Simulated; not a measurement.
# ⁶³Cu nuclear quadrupole resonance in BaCu2S2

Cell: an entry of the Crystallography Open Database (COD), its atoms then relaxed with PBE in this cell.

```cif
data_structure
_symmetry_space_group_name_H-M 'P 1'
_symmetry_Int_Tables_number 1
_cell_length_a 9.3081
_cell_length_b 4.0612
_cell_length_c 10.4084
_cell_angle_alpha 90.000
_cell_angle_beta 90.000
_cell_angle_gamma 90.000
_cell_volume 393.46
loop_
_atom_site_label
_atom_site_type_symbol
_atom_site_fract_x
_atom_site_fract_y
_atom_site_fract_z
_atom_site_occupancy
Ba1 Ba 0.25932 0.75000 0.32398 1
Ba2 Ba 0.24068 0.25000 0.82398 1
Ba3 Ba 0.75932 0.75000 0.17602 1
Ba4 Ba 0.74068 0.25000 0.67602 1
Cu5 Cu 0.41747 0.75000 0.04392 1
Cu6 Cu 0.08253 0.25000 0.54392 1
Cu7 Cu 0.91747 0.75000 0.45608 1
Cu8 Cu 0.58253 0.25000 0.95608 1
Cu9 Cu 0.05772 0.25000 0.11395 1
Cu10 Cu 0.44228 0.75000 0.61395 1
Cu11 Cu 0.55772 0.25000 0.38605 1
Cu12 Cu 0.94228 0.75000 0.88605 1
S13 S 0.48069 0.25000 0.16724 1
S14 S 0.01931 0.75000 0.66724 1
S15 S 0.98069 0.25000 0.33276 1
S16 S 0.51931 0.75000 0.83276 1
S17 S 0.15739 0.75000 0.04087 1
S18 S 0.34261 0.25000 0.54087 1
S19 S 0.65739 0.75000 0.45913 1
S20 S 0.84261 0.25000 0.95913 1
```

Atoms are numbered from 1 in the order listed; like atoms form one site, named after its first atom.

Method: Kohn–Sham DFT, r2SCAN, plane waves and PAW, scalar-relativistic, 500 eV cutoff, Γ-centred 3×7×3 k-points, Fermi–Dirac smearing 0.02 eV.

⁶³Cu: I = 3/2, Q = -220.0 mb (year-2017 value). Static lattice, zero field.

Question: At which frequencies do the ⁶³Cu NQR lines lie?

Answer: For I = 3/2 there is one line, ν = (|C_Q|/2)(1 + η²/3)^½.

```tsv
site	atoms	V_zz (10²¹ V/m²)	C_Q (MHz)	η	line frequencies (MHz)
Cu5	5, 6, 7, 8	-0.93	4.95	0.85	2.76
Cu9	9, 10, 11, 12	-2.96	15.8	1.00	9.10
```

Question: And for ⁶⁵Cu (I = 3/2, Q = -204.0 mb) on Cu9?

Answer: C_Q scales with Q to 14.6 MHz, with lines at 8.44 MHz.

Hardware: 1 thread of Arm Neoverse V1 (aarch64; 8 cores open to the job, memory cap 3.0 GiB, no GPU), a shared host with a load of 0.4 a core. Wall time 3.4 min, CPU time 3.4 min, peak memory 1.9 GiB.
